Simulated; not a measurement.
**Polymorphs of HfMg2O4**

These are results of DFT PBE, scalar-relativistic, plane waves, PAW, not measurements. All cells share a 420 eV cutoff and Γ-centred k meshes spaced at most about 0.3 Å⁻¹ (2π included). No spin polarisation.

The zero of energy is the elements' standard structures at the same level (O₂ as a molecule); no fitted shifts are applied.

These are static total energies at zero pressure. Only the structures computed here compete, so a lower one can exist. Spin–orbit coupling, which can matter for Hf, is left out. Kohn–Sham gaps at this level usually fall short of measured ones.

Invented guesses were relaxed alike, and ends that match in structure were merged. ΔE counts from the first row. Coordination counts O atoms around Hf and Mg (those within 1.25 times the shortest such distance or 1.15 times the sum of covalent radii; a plus sign parts nearer from farther groups; a slash parts the counts of unlike sites).

```json
{"#": "1", "reached from": "a cell proposed by chemical analogy", "type and space group": "Imma (No. 74)", "atoms": "14", "Å³/atom": "12.0", "coordination": "Hf 6, Mg 4/6", "ΔE (meV/atom)": "0", "gap on mesh (eV)": "4.27"}
{"#": "2", "reached from": "a cell proposed by chemical analogy", "type and space group": "spinel, Fd-3m (No. 227)", "atoms": "14", "Å³/atom": "11.7", "coordination": "Hf 4, Mg 6", "ΔE (meV/atom)": "11", "gap on mesh (eV)": "4.37"}
{"#": "3", "reached from": "a cell proposed by chemical analogy", "type and space group": "Pbam (No. 55)", "atoms": "14", "Å³/atom": "11.6", "coordination": "Hf 6, Mg 6", "ΔE (meV/atom)": "37", "gap on mesh (eV)": "4.20"}
{"#": "4", "reached from": "a cell proposed by chemical analogy", "type and space group": "Cmcm (No. 63)", "atoms": "14", "Å³/atom": "10.4", "coordination": "Hf 6+2, Mg 6", "ΔE (meV/atom)": "45", "gap on mesh (eV)": "2.68"}
```

The lowest: Space group Imma (No. 74), orthorhombic, a = 6.102 Å, b = 6.314 Å, c = 8.750 Å. Mg on a site of symmetry mm2 has 4 O at 2.02–2.04 Å; Mg on a site of symmetry 2/m has 6 O at 2.12–2.16 Å, 2 Mg at 3.05 Å and 4 Hf at 3.10 Å; around Hf lie 6 O at 2.07–2.12 Å, 4 Mg at 3.10 Å and 2 Hf at 3.16 Å; O on its first site is surrounded by 1 Mg at 2.04 Å, 2 Hf at 2.12 Å and 1 Mg at 2.16 Å; around O on its second site lie 3 Mg at 2.02–2.12 Å and 1 Hf at 2.07 Å. Its energy over the elements is −2.979 eV/atom. It lies below the elements, which doesn't yet make it stable against other compounds or structures. An observed structure of this formula, if there is one, may be missing.

```
CELL_PARAMETERS angstrom
-3.05097 3.15682 4.37522
3.05097 -3.15682 4.37522
3.05097 3.15682 -4.37522
ATOMIC_POSITIONS crystal
Mg 0.61450 0.86450 0.75000
Mg 0.38550 0.13550 0.25000
Mg 0.00000 0.50000 0.00000
Mg 0.00000 0.00000 0.50000
Hf 0.50000 0.50000 0.00000
Hf 0.00000 0.50000 0.50000
O 0.75296 0.73392 0.48096
O 0.75296 0.27199 0.01904
O 0.21937 0.73666 0.48272
O 0.75394 0.73666 0.01728
O 0.78063 0.26334 0.51728
O 0.24606 0.26334 0.98272
O 0.24704 0.72801 0.98096
O 0.24704 0.26608 0.51904
```

The second: Space group Fd-3m (No. 227), cubic, a = 8.689 Å. Mg has 6 O at 2.12 Å; Hf has 4 O at 1.98 Å; around O lie 1 Hf at 1.98 Å and 3 Mg at 2.12 Å. Counting O atoms around Hf and Mg, the first has Hf 6, Mg 4/6 and the second has Hf 4, Mg 6. Cells relaxed within their symmetry can be saddle points.

```
Mg Hf O
1.0
     0.00000    4.34465    4.34465
     4.34465    0.00000    4.34465
     4.34465    4.34465    0.00000
Mg Hf O
4 2 8
Direct
  0.62500 0.12500 0.12500
  0.12500 0.62500 0.12500
  0.12500 0.12500 0.12500
  0.12500 0.12500 0.62500
  0.50000 0.50000 0.50000
  0.75000 0.75000 0.75000
  0.36865 0.89406 0.36865
  0.36865 0.36865 0.89406
  0.89406 0.36865 0.36865
  0.36865 0.36865 0.36865
  0.88135 0.35594 0.88135
  0.88135 0.88135 0.35594
  0.35594 0.88135 0.88135
  0.88135 0.88135 0.88135
```

Some structure types and database cells were kept out of the candidates from the start, so a known form may be missing.
